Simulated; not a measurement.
# Si8BC7: reading a single point

```
Si C B
1.0
     0.00000    4.40168    4.40168
     4.40168    0.00000    4.40168
     4.40168    4.40168    0.00000
Si C B
8 7 1
Direct
  0.00000 0.00000 0.00000
  0.00000 0.00000 0.50000
  0.00000 0.50000 0.00000
  0.00000 0.50000 0.50000
  0.50000 0.00000 0.00000
  0.50000 0.00000 0.50000
  0.50000 0.50000 0.00000
  0.50000 0.50000 0.50000
  0.12500 0.12500 0.12500
  0.12500 0.12500 0.62500
  0.12500 0.62500 0.12500
  0.12500 0.62500 0.62500
  0.62500 0.12500 0.12500
  0.62500 0.12500 0.62500
  0.62500 0.62500 0.12500
  0.62500 0.62500 0.62500
```

The numbers come from plane-wave PAW DFT: r2SCAN, collinear spin, 500 eV, 4×4×4 Γ-centred k points, fermi-dirac occupations (width 0.1 eV). Nothing was relaxed.

The state carries no moments; the state need not be the lowest.

Problem. What is the formation energy?

Solution. -0.15 eV an atom against the elements' usual phases (free molecules for gases, crystals otherwise, with no correction for O₂ or N₂), so it is bound against them; other compounds may still compete. Relaxing would lower it.

Problem. Is the cell too large or too small?

Solution. The pressure is -0.4 GPa (compression positive), so with the atoms held at these fractions the cell is close to zero pressure; the forces are large, so a full relaxation may end otherwise.

Problem. What happens at the Fermi level?

Solution. It is a metal, with about 3.4 states/eV a cell as the mean within 0.25 eV of the Fermi level, mostly C p (48 %), B p (30 %) and Si p (18 %).

Problem. Which element gives electrons and which takes them?

Solution. Bader charges in e: Si +2.70 to +2.83, B -2.67, C -2.83 to -2.77. In the mean Si gives up most and C takes most.

Problem. Where is the largest force?

Solution. The largest is on Si7 (and as large on other atoms): 1.10 eV/Å, components (0.63, 0.63, -0.63). It makes 71° with the line to a nearest neighbour, C11 at 1.91 Å.

Origin: a cell with a point defect, so it need not be a known compound. Caveats: the k mesh is coarse if the cell is a metal.

Timing: the run behind this (16 atoms in its input) took 1.7 min of wall time on 2 threads (processor not recorded). The program was a development build.
